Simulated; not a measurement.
An input:

```yaml
crystal:
  lattice:
    - [2.6693763833, 0.0, 0.0]
    - [-1.3346881916, 2.3117477602, 0.0]
    - [0.0, 0.0, 4.2003593354]
  atoms:
    - { symbol: Ru, position: [0.3333333333, 0.6666666667, 0.25] }
    - { symbol: Ru, position: [0.6666666667, 0.3333333333, 0.75] }
hamiltonian:
  xc: r2scan
  pseudopotentials:
    kind: paw
    paw:
      Ru: "pseudopotentials/Ru.paw"
basis:
  ecutwfc: 500
  fft_grid_basis: typed
kpoints:
  mp_grid: { grid: [22, 22, 12], shift: [0, 0, 0] }
magnetization:
  spin_polarized: false
scf:
  occupations: { method: fermi_dirac, width: 0.1 }
output:
  stress: true
```

Terminal output

```
Engine: dft, x86_64-unknown-linux-gnu
Pseudopotentials: kind: paw
Pseudopotential: Ru, paw, valence charge 16, recommended cutoff 500 eV (meta_gga) 
Functional definition: r2SCAN
  parameter k0 = 0.174
  parameter k1 = 0.065
  parameter a1 = 4.9479
  exchange = r2scan_x(k0 = k0, k1 = k1, a1 = a1)
  correlation = r2scan_c
Crystal: 2 atoms, lattice volume = 25.920 Å³
Basis set: ecut = 500 eV, 627 PW (Γ), exchange–correlation on 80×80×128 points (64 copies of the dense FFT grid, shifted against one another)
Bands: 20, of which v1, the nominal top of the filled ones, is band 16 counted from 1 (15 counted from 0)
Symmetry: 24 space group operations
Space group: P63/mmc (ITA 194), of the structure as read, at distance tolerance 3.0e-5 Å
k-points: 364 of 5808
Non-local potential: Ru, projectors of the file, l = 0: 3, l = 1: 2, l = 2: 2, l = 3: 1
PAW form: soft (Blöchl's): semilocal exchange-correlation on the pseudo side does not see the compensation charge
PAW frozen core: Ru, regenerated for the run's functional (the file was generated under x = pbe(κ = 0.804, μ = 0.2195149727645171), c = pbe(β = 0.06672455060314922))
PAW one-centre angular grid: Ru, 590 points (default); XC on 160 Gauss nodes
Initial density: superposition of atomic densities (neutral atoms: chi_scale 0, normalization atom), corrected by the library's trained network
Initial wavefunctions: pseudopotential atomic-orbital guess
Functional: x = r2scan, c = r2scan; τ floored in thin density (d = 2e-4 eV/Å³)
SCF iter   1: F=—  HF=-11781.363940 eV  |F-HF|=—  |Δ(HF+E_count)|=         —  Δρ=1.15e-2  dr2=1.08e-2  dr2_τ=1.53e-2  ethr=1.77e-3  ⟨swp⟩=5.0  Hψ=70676  notcnv=0  defer=27
automatic band count: the SCF goes on with 24 bands, as 20 were too few: the levels above may hold too much charge
SCF iter   2: F=—  HF=-11781.385472 eV  |F-HF|=—  |Δ(HF+E_count)|=   2.15e-2  Δρ=6.25e-3  dr2=2.45e-3  dr2_τ=1.92e-4  ethr=3.39e-5  ⟨swp⟩=2.0  Hψ=19890  notcnv=0  defer=393
SCF iter   3: F=—  HF=-11781.388669 eV  |F-HF|=—  |Δ(HF+E_count)|=   3.20e-3  Δρ=1.31e-3  dr2=2.24e-4  dr2_τ=4.07e-5  ethr=7.66e-6  ⟨swp⟩=2.0  Hψ=11305  notcnv=0  defer=393
SCF iter   4: F=—  HF=-11781.388834 eV  |F-HF|=—  |Δ(HF+E_count)|=   1.66e-4  Δρ=2.75e-4  dr2=8.41e-6  dr2_τ=1.35e-6  ethr=7.02e-7  ⟨swp⟩=2.5  Hψ=14568  notcnv=0  defer=393
SCF iter   5: F=—  HF=-11781.388864 eV  |F-HF|=—  |Δ(HF+E_count)|=   2.97e-5  Δρ=6.57e-5  dr2=2.99e-7  dr2_τ=2.09e-7  ethr=2.63e-8  ⟨swp⟩=2.0  Hψ=13589  notcnv=0  defer=393
SCF iter   6: F=-11781.388865 eV  HF=-11781.388865 eV  |F-HF|=1.40e-8  |Δ(HF+E_count)|=   7.74e-7  Δρ=1.08e-5  dr2=1.07e-8  dr2_τ=2.07e-9  ethr=3.13e-10  ⟨swp⟩=5.0  Hψ=29739  notcnv=0
SCF 1 converged in 6 iterations: F = -11781.388865 eV  dr2 = 1.07e-8
SCF converged after 6 iterations
Free energy (F): -11781.388865 eV
Harris-Foulkes:  -11781.388865 eV  (|F-HF|=1.40e-8)
Internal energy: -11781.342839 eV  (E = F + TS)
E sigma→0 (E₀):  -11781.365852 eV
Entropy (-TS):   -0.046026 eV (-23.013 meV/atom)
Fermi energy:    24.773719 eV
--- Per-component energies (eV) ---
  E_band       = -98.906840
  E_kinetic    = 1032.434744
  E_local      = -2417.082175  (includes V_loc(G=0)·N_el)
  E_nonlocal   = 686.004402
  E_hartree    = 777.622977
  E_xc         = -370.011513
  E_vxc        = -536.126244  (∫ρ·V_xc dr)
  E_paw        = -6958.024690  (= ΣΔE_a)
  E_vpaw       = -457.073862  (= ΣTr[D̂ρ^β])
  E_aug_tail   = 0.000178  (compensation charges beyond the density's cutoff)
  E_vtau       = 37.691261  (kinetic-family band-sum trace: ∫τ·v_τ [+ j·A + Jᵃ·Aᵃ] dr)
  E_ewald      = -4531.664851
  E_core_change = -0.621911  (= ΣΔE_core)
  E_smearing   = -0.046026  (= −TS)
  E_closure    = -0.000000  (closes the sum)
  Σ components = -11781.388865   (vs F -11781.388865, Δ=0.00e0)
--- Stress (GPa, compression-positive) ---
       14.496136       0.000000       0.000000
        0.000000      14.496136       0.000000
        0.000000       0.000000      16.521288
  P = ⅓ Tr σ = 15.1712 GPa (151.712 kbar)
```

The r2SCAN equation of state behind this (2 atoms in its input) needed 35 s (wall time) on one thread (processor not recorded). The program was a development build.
